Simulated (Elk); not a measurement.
A metal with nuclear charge 76.32 (Os–Ir)

The nuclei carry fractional charges, and the cell as many electrons: an alchemical model of alloying.

Elk 11.2.3 (with local patches), all-electron APW+lo, PBE, scalar-relativistic bands, R·Kmax = 7.5, lmax = 8, energies extrapolated to zero smearing, Fermi–Dirac smearing of 0.082 eV, spheres of 2.38 bohr, meshes bcc 18×18×18, fcc 17×17×17, hcp 16×16×9; all structures at 14.35 Å³/atom, hcp at c/a = 1.62. For eight real non-magnetic metals such differences agreed with a second LAPW code within 2 meV/atom on the same meshes, but the meshes themselves leave up to 10 meV/atom. N(EF) comes from the interpolated density of states. The volume was set, not relaxed.

(1) Which structure is lowest at this volume?

## Answers

(1) hcp, 52 meV/atom below fcc:

| structure | E − E(bcc, no spin) (meV/atom) | N(EF), interpolated DOS (states/eV/atom) |
| --- | --- | --- |
| bcc | 0.0 | 1.56 |
| fcc | -820.0 | 0.80 |
| hcp | -871.6 | 0.70 |

Run times: 3 timed runs behind this took 38 to 75 s of wall time each, on one thread of Intel Xeon Platinum 8488C (Sapphire Rapids). Launch command: `OMP_NUM_THREADS=1 elk`. The hosts were shared, so the times are rough.
